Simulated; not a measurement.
Level of theory: DFT PBE, scalar-relativistic, plane waves, PAW. All cells share a 420 eV cutoff and Γ-centred k meshes spaced at most about 0.3 Å⁻¹ (about 0.25 or finer for metals, 2π included). No spin polarisation.

Energies over the elements count from the elements' standard structures at the same level, with no fitted energy shifts. The references include crystalline Br and crystalline Hg.

Temperature and zero-point effects are left out. Larger cells and other orderings weren't all tried, so the list isn't exhaustive. These runs have no spin–orbit coupling, which can matter for Hg and I. Kohn–Sham gaps at this level usually fall short of measured ones. The missing spin–orbit coupling can work the other way here. Hg atoms have no neighbour within bonding distance, so such a cell has in effect fallen apart. The reference forms of Br and I are held partly by dispersion forces, which this level lacks.

A search for In2Hg2IBr3 gave 5 distinct relaxed structures. Coordination counts Br or I atoms around Hg and In (for each partner element, those within 1.25 times its shortest distance or 1.15 times the sum of covalent radii, where it is the nearest in units of that sum or under 1.3; a plus sign parts groups by distance over the sum of covalent radii; the shortest distance is added where it exceeds 1.18 times the sum of covalent radii; a slash parts the counts of unlike sites). Cells relaxed within their symmetry can be saddle points.

Question: Which structure of In2Hg2IBr3 came out lowest?

Answer: The one with space group R-3m (No. 166), reached from: random cell. It has a = 8.714 Å, c = 23.983 Å, 65.7 Å³/atom, a gap of 0.29 eV on the mesh. In is surrounded by 3 Br at 2.73 Å, 1 I at 2.92 Å and 1 Hg at 5.09 Å; Hg has 3 Br at 4.74 Å, 3 I at 5.03 Å, 3 Hg at 5.03 Å and 1 In at 5.09 Å (long against the sum of covalent radii); I is surrounded by 2 In at 2.92 Å, 6 Br at 4.72 Å and 6 Hg at 5.03 Å; Br is surrounded by 2 In at 2.73 Å, 4 Br at 4.36 Å, 2 I at 4.72 Å and 2 Hg at 4.74 Å. Its energy over the elements is −0.447 eV/atom. Whether it is stable depends on the other phases of the system, which aren't compared here. An observed structure of this formula, if there is one, may be missing.

Space group R-3m:H (No. 166). a = 8.714 Å, b = 8.714 Å, c = 23.983 Å, α = 90.00°, β = 90.00°, γ = 120.00°
| atom | site | symmetry | x | y | z |
| --- | --- | --- | --- | --- | --- |
| In | 6c | 3m | 0.6667 | 0.3333 | 0.2114 |
| Hg | 6c | 3m | 0.3333 | 0.6667 | 0.3324 |
| I | 3a | -3m | 0.0000 | 0.0000 | 0.0000 |
| Br | 9d | .2/m | 0.8333 | 0.6667 | 0.1667 |

Question: How much higher is the P3m1 structure with 40.3 Å³/atom and coordination In 3, Hg 3 from 4.4 Å/6 (reached from: TiNb3Al2C2 type (P3m1))?

Answer: 62 meV/atom. Its gap on the mesh is 0.44 eV.

Question: How much higher is the P-3m1 structure with 31.4 Å³/atom and coordination In 1+6, Hg 4 from 3.1 Å (reached from: random cell)?

Answer: 75 meV/atom. It has no gap on its mesh.

Some candidate types were left out of the draw beforehand, so a known form may be missing.
